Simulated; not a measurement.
The system is ZrCu.

```
Zr Cu
1.0
     0.00000    2.49786    2.49786
     2.49786    0.00000    2.49786
     2.49786    2.49786    0.00000
Zr Cu
1 1
Cartesian
  0.0000 0.0000 0.0000
  1.2489 1.2489 1.2489
```

The cell was built by a generator and needn't be a form met in nature.

| Property | Result |
| --- | --- |
| Program | unnamed code |
| Task | single point |
| Functional | PBE |
| Potentials or basis | all-electron LAPW, scalar-relativistic |
| Cutoff | 398 eV (chosen from the basis error) |
| Basis error allowed | 0.001 eV/atom |
| k mesh | 9 × 9 × 9 |
| Occupations | fermi-dirac, width 0.05 eV |
| Spin | no spin polarisation |

On this cell: pressure 81.2 GPa; largest force zero by symmetry; band gap on the k mesh none (metal or under the smearing width).

The same run follows on a disturbed copy (atoms moved at random, drawn with an rms of 0.05 Å):

```
CELL_PARAMETERS angstrom
0.00000 2.49786 2.49786
2.49786 0.00000 2.49786
2.49786 2.49786 0.00000
ATOMIC_POSITIONS crystal
Zr 0.01419 0.98159 0.00247
Cu 0.26674 0.25155 0.23724
```

Q: What changes?

A: The energy (extrapolated to zero smearing) moves by +14.2 meV/atom; pressure 81.4 GPa; largest force 0.925 eV/Å; band gap on the k mesh none (metal or under the smearing width).

Forces on the atoms (eV/Å):
```
Zr   0.272 -0.456  0.758
Cu  -0.272  0.456 -0.758
```

Stress tensor (GPa, compression positive):
```
81.70 -9.91  5.57
-9.91 81.49 -2.10
 5.57 -2.10 80.98
```

Caveats: the pressure on the cell as given is tens of GPa (some runs); the cell as given lies far from equilibrium (some runs).

Timing: of two timed runs behind this (PBE single point; inputs of 2 atoms), the shorter took 22 s of wall time and the longer 3.8 min, on one thread of Arm Neoverse V2. Launch command: `dft run input.yaml --threads 1 --pin off --max-ram 3072MiB --backend cpu --events-out ev --progress --plain --runs-dir out`. The hosts were shared, so the times are rough. The program was a development build.
